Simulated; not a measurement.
# BaAg2Se2: a short molecular-dynamics run

A trajectory of BaAg2Se2, a partly substituted structure with 5 atoms that was not relaxed first: 20 steps of 1.5 fs at constant energy, with velocities drawn for 300 K.

All numbers below are computed with an electronic-structure code (DFT PBE, plane waves, PAW, scalar-relativistic, no spin polarisation).

## 1. The starting structure

The cell holds 5 atoms (Ag2BaSe2): a = 4.812 Å, b = 4.620 Å, c = 7.427 Å, α = 88.77°, β = 91.34°, γ = 119.92°.

As a file:

```
Ba Ag Se
1.0
     4.81163    0.05987   -0.05486
    -2.35397    3.97530    0.04879
    -0.08998    0.04047    7.42605
Ba Ag Se
1 2 2
Direct
  0.98061 0.00734 0.95263
  0.29362 0.60212 0.56397
  0.67003 0.36136 0.41256
  0.37054 0.65663 0.22797
  0.73689 0.36627 0.72654
```

## 2. Molecular dynamics

input.yaml reads:

```yaml
crystal:
  lattice:
    - [4.811634, 0.059874, -0.054858]
    - [-2.353965, 3.975303, 0.048794]
    - [-0.089979, 0.040465, 7.426047]
  atoms:
    - { symbol: Ba, position: [0.980613, 0.007344, 0.952629] }
    - { symbol: Ag, position: [0.293618, 0.602123, 0.563966] }
    - { symbol: Ag, position: [0.670027, 0.361359, 0.412561] }
    - { symbol: Se, position: [0.370535, 0.656633, 0.227966] }
    - { symbol: Se, position: [0.736887, 0.366274, 0.726544] }
kpoints:
  mp_grid: { grid: [4, 4, 2] }
magnetization:
  spin_polarized: false
scf:
  occupations: { method: gaussian, width: 0.1 }
hamiltonian:
  pseudopotentials: { kind: paw }
  xc: pbe
basis:
  ecutwfc: 420
md:
  timestep: 1.5
  n_steps: 20
  ensemble: nve
  temperature: 300.0
  initial_velocities: maxwell_boltzmann
  seed: 772612
```

Command:

```
> dft run input.yaml --threads 2 --pin off --max-ram 2560MiB --backend cpu --events-out ev --progress --plain --runs-dir out
```

Output (excerpt; [...] marks lines left out):

```text
Warning: md: disabling space-group detection — thermal motion breaks the input geometry's symmetry, so no spatial operation reduces the k-mesh or symmetrises the density; time reversal is kept, so that k and −k are solved as one point where they differ and the mesh holds both, and exact [...]
Warning: RAYON_NUM_THREADS=2 ignored (pool sized by the plan → 2); use --threads N
[...]
Pseudopotentials: kind: paw
Pseudopotential: Ba, paw, valence charge 10, recommended cutoff 420 eV (normal), Ba.paw
Pseudopotential: Ag, paw, valence charge 19, recommended cutoff 420 eV (normal), Ag.paw
Pseudopotential: Se, paw, valence charge 16, recommended cutoff 420 eV (normal), Se.paw
Functional definition: PBE
[...]
Crystal: 5 atoms, lattice volume = 143.066 Å³
Basis set: ecut = 420 eV, 2785 PW (Γ), exchange–correlation on 72×64×100 points (8 copies of the dense FFT grid, shifted against one another)
Bands: 48, of which v1, the nominal top of the filled ones, is band 40 counted from 1 (39 counted from 0)
Symmetry: 1 space group operations
k-points: 20 of 32 (time reversal used)
[...]
SCF iter   1: F=—  HF=-32072.483417 eV  |F-HF|=—  |Δ(HF+E_count)|=         —  Δρ=1.54e-3  dr2=3.66e-3  ethr=1.77e-3  ⟨swp⟩=8.9  Hψ=4134  notcnv=0
[...]
md step     0: t =     0.00 fs  T =   300.0 K  F+E_penalty+E_count = -32072.48511211 eV  E_kin = 0.155112 eV  conserved = -32072.33000011 eV  (9 SCF iters)
[...]
md step     5: t =     7.50 fs  T =   395.3 K  F+E_penalty+E_count = -32072.53443926 eV  E_kin = 0.204400 eV  conserved = -32072.33003893 eV  (2 SCF iters)
[...]
md step     6: t =     9.00 fs  T =   423.2 K  F+E_penalty+E_count = -32072.54888438 eV  E_kin = 0.218834 eV  conserved = -32072.33005073 eV  (2 SCF iters)
SCF iter   1: F=—  HF=-32072.564455 eV  |F-HF|=—  |Δ(HF+E_count)|=         —  Δρ=7.05e-6  dr2=2.16e-8  ethr=1.10e-10  ⟨swp⟩=2.1  Hψ=1980  notcnv=0  defer=27
```

## 3. More of the same log

Output, continued (excerpt; [...] marks lines left out):

```text
[...]
SCF iter   2: F=-32072.564455 eV  HF=-32072.564455 eV  |F-HF|=3.64e-9  |Δ(HF+E_count)|=   7.53e-9  Δρ=3.55e-6  dr2=4.62e-9  ethr=6.25e-12  ⟨swp⟩=4.0  Hψ=4006  notcnv=0
[...]
md step     7: t =    10.50 fs  T =   453.3 K  F+E_penalty+E_count = -32072.56445497 eV  E_kin = 0.234392 eV  conserved = -32072.33006309 eV  (2 SCF iters)
[...]
md step    10: t =    15.00 fs  T =   552.7 K  F+E_penalty+E_count = -32072.61589243 eV  E_kin = 0.285792 eV  conserved = -32072.33010040 eV  (7 SCF iters)
[...]
md step    13: t =    19.50 fs  T =   657.7 K  F+E_penalty+E_count = -32072.67018901 eV  E_kin = 0.340057 eV  conserved = -32072.33013235 eV  (2 SCF iters)
[...]
md step    16: t =    24.00 fs  T =   758.9 K  F+E_penalty+E_count = -32072.72253351 eV  E_kin = 0.392379 eV  conserved = -32072.33015501 eV  (2 SCF iters)
[...]
md step    19: t =    28.50 fs  T =   849.4 K  F+E_penalty+E_count = -32072.76936014 eV  E_kin = 0.439193 eV  conserved = -32072.33016724 eV  (2 SCF iters)
[...]
md step    20: t =    30.00 fs  T =   876.5 K  F+E_penalty+E_count = -32072.78332963 eV  E_kin = 0.453160 eV  conserved = -32072.33016926 eV  (7 SCF iters)
SCF converged after 7 iterations
Free energy (F): -32072.783330 eV
[...]
E sigma→0 (E₀):  -32072.783330 eV
Fermi energy:    8.757377 eV
[...]
--- Forces (eV/Å), atoms counted from 1 ---
  atom   1  Ba     0.70429514    -0.14047814     0.84658355
  atom   2  Ag    -0.41193614     0.19802404     0.34415639
  atom   3  Ag     0.15773047    -0.22785220    -0.98241327
  atom   4  Se    -0.11951441     0.20932321    -0.17091288
  atom   5  Se    -0.33056618    -0.03902204    -0.03741135
[...]
--- MD trajectory: 20 steps, t = 0.0 → 30.0 fs ---
  final state: T = 876.5 K   F+E_penalty+E_count = -32072.78332963 eV   E_kin = 0.453160 eV
  conserved energy: peak-to-peak 1.691e-4 eV (3.383e-5 eV/atom) over 30.0 fs
```

Wall time 2.2 min (2 threads of Arm Neoverse N1, shared host); peak memory 0.56 GiB.

## 4. The trajectory

One step in 2; energies are changes from step 0; msd is the mean square displacement from the start, the centre of mass held:

| time (fs) | T (K) | potential energy change (meV/atom) | total energy change (meV/atom) | msd Se (Å²) | msd Ag (Å²) | msd Ba (Å²) |
| --- | --- | --- | --- | --- | --- | --- |
| 0.0 | 300 | 0.0 | 0.00 | 0.000 | 0.000 | 0.000 |
| 3.0 | 328 | -2.9 | 0.00 | 0.000 | 0.000 | 0.000 |
| 6.0 | 370 | -7.2 | -0.01 | 0.000 | 0.000 | 0.000 |
| 9.0 | 423 | -12.8 | -0.01 | 0.001 | 0.000 | 0.000 |
| 12.0 | 485 | -19.2 | -0.02 | 0.002 | 0.001 | 0.000 |
| 15.0 | 553 | -26.2 | -0.02 | 0.003 | 0.001 | 0.001 |
| 18.0 | 623 | -33.4 | -0.02 | 0.005 | 0.002 | 0.001 |
| 21.0 | 692 | -40.6 | -0.03 | 0.008 | 0.002 | 0.002 |
| 24.0 | 759 | -47.5 | -0.03 | 0.010 | 0.003 | 0.003 |
| 27.0 | 821 | -53.9 | -0.03 | 0.014 | 0.004 | 0.004 |
| 30.0 | 876 | -59.6 | -0.03 | 0.018 | 0.005 | 0.005 |

time (fs), T (K) and a bar:
```
      0.0        300 
      1.5        312 #
      3.0        328 #
      4.5        347 ##
      6.0        370 ####
      7.5        395 #####
      9.0        423 ######
     10.5        453 ########
     12.0        485 ##########
     13.5        518 ###########
     15.0        553 #############
     16.5        588 ###############
     18.0        623 #################
     19.5        658 ###################
     21.0        692 ####################
     22.5        726 ######################
     24.0        759 ########################
     25.5        791 ##########################
     27.0        821 ###########################
     28.5        849 #############################
     30.0        876 ##############################
```

## 5. Positions and forces

Extended XYZ, with forces in eV/Å:

```xyz
5
Lattice="4.812 0.060 -0.055 -2.354 3.975 0.049 -0.090 0.040 7.426" Properties=species:S:1:pos:R:3:forces:R:3 pbc="T T T" time_fs=3.0 T=328 dE=-0.0146
Ba    4.620    0.128    7.020    0.832   -0.125    1.126
Ag   -0.051    2.435    4.201   -0.050    0.229    0.457
Ag    2.330    1.498    3.046   -0.313   -0.264   -2.151
Se    0.219    2.642    1.700    0.043    0.234   -0.777
Se    2.610    1.520    5.377   -0.512   -0.074    1.345
5
Lattice="4.812 0.060 -0.055 -2.354 3.975 0.049 -0.090 0.040 7.426" Properties=species:S:1:pos:R:3:forces:R:3 pbc="T T T" time_fs=7.5 T=395 dE=-0.0493
Ba    4.628    0.129    7.021    0.827   -0.133    1.098
Ag   -0.044    2.436    4.200   -0.133    0.219    0.461
Ag    2.321    1.505    3.045   -0.242   -0.246   -2.048
Se    0.222    2.643    1.692    0.023    0.228   -0.718
Se    2.596    1.505    5.386   -0.475   -0.069    1.207
5
Lattice="4.812 0.060 -0.055 -2.354 3.975 0.049 -0.090 0.040 7.426" Properties=species:S:1:pos:R:3:forces:R:3 pbc="T T T" time_fs=12.0 T=485 dE=-0.0958
Ba    4.637    0.130    7.023    0.818   -0.137    1.063
Ag   -0.037    2.438    4.200   -0.210    0.211    0.453
Ag    2.311    1.511    3.041   -0.161   -0.232   -1.882
Se    0.225    2.645    1.682   -0.001    0.222   -0.636
Se    2.581    1.491    5.397   -0.446   -0.065    1.001
5
Lattice="4.812 0.060 -0.055 -2.354 3.975 0.049 -0.090 0.040 7.426" Properties=species:S:1:pos:R:3:forces:R:3 pbc="T T T" time_fs=15.0 T=553 dE=-0.1308
Ba    4.643    0.131    7.026    0.808   -0.139    1.036
Ag   -0.032    2.439    4.201   -0.257    0.207    0.442
Ag    2.305    1.515    3.036   -0.104   -0.225   -1.745
Se    0.227    2.647    1.675   -0.018    0.219   -0.571
Se    2.570    1.481    5.407   -0.429   -0.062    0.838
5
Lattice="4.812 0.060 -0.055 -2.354 3.975 0.049 -0.090 0.040 7.426" Properties=species:S:1:pos:R:3:forces:R:3 pbc="T T T" time_fs=18.0 T=623 dE=-0.1670
Ba    4.651    0.132    7.029    0.796   -0.140    1.005
Ag   -0.028    2.440    4.202   -0.299    0.204    0.426
Ag    2.298    1.518    3.029   -0.047   -0.221   -1.596
Se    0.229    2.648    1.667   -0.037    0.216   -0.498
Se    2.559    1.471    5.417   -0.413   -0.059    0.663
5
Lattice="4.812 0.060 -0.055 -2.354 3.975 0.049 -0.090 0.040 7.426" Properties=species:S:1:pos:R:3:forces:R:3 pbc="T T T" time_fs=22.5 T=726 dE=-0.2204
Ba    4.662    0.133    7.034    0.770   -0.140    0.952
Ag   -0.023    2.443    4.204   -0.352    0.201    0.399
Ag    2.288    1.524    3.017    0.036   -0.220   -1.361
Se    0.233    2.651    1.654   -0.067    0.212   -0.381
Se    2.542    1.456    5.433   -0.387   -0.053    0.392
5
Lattice="4.812 0.060 -0.055 -2.354 3.975 0.049 -0.090 0.040 7.426" Properties=species:S:1:pos:R:3:forces:R:3 pbc="T T T" time_fs=27.0 T=821 dE=-0.2694
Ba    4.675    0.133    7.041    0.734   -0.140    0.891
Ag   -0.017    2.446    4.207   -0.392    0.199    0.367
Ag    2.278    1.528    3.003    0.112   -0.223   -1.129
Se    0.236    2.655    1.640   -0.098    0.210   -0.256
Se    2.523    1.440    5.451   -0.356   -0.045    0.128
5
Lattice="4.812 0.060 -0.055 -2.354 3.975 0.049 -0.090 0.040 7.426" Properties=species:S:1:pos:R:3:forces:R:3 pbc="T T T" time_fs=30.0 T=876 dE=-0.2982
Ba    4.684    0.134    7.047    0.704   -0.140    0.847
Ag   -0.014    2.448    4.210   -0.412    0.198    0.344
Ag    2.271    1.531    2.992    0.158   -0.228   -0.982
Se    0.237    2.657    1.630   -0.120    0.209   -0.171
Se    2.510    1.430    5.463   -0.331   -0.039   -0.037
```

## 6. Summary of results

| quantity | value |
| --- | --- |
| length | 20 steps of 1.5 fs |
| temperature, first and last step | 300 and 876 K |
| temperature, second half | mean 721 K, from 553 to 876 K |
| potential energy, second half | -44 meV/atom from the start |
| largest change of the total energy | 0.03 meV/atom |
| mean square displacement, second half | Se 0.010, Ag 0.003, Ba 0.003 Å² |

The temperature starts at 300 K and averages 721 K in the second half, where it still rises, from 553 to 876 K; the start was no minimum (force components up to 2.2 eV/Å), and the potential energy that it sheds (44 meV/atom) turns into motion. The total energy strays from its start by at most 0.03 meV/atom, under 0.1 % of the mean kinetic energy, which is good for a step of 1.5 fs. No atom gets farther than 0.17 Å from its start, with the drift of the whole removed, against a typical distance of 2.5 Å between sites at the start. A run of 30 fs with 5 atoms shows the motion but fixes no equilibrium value.
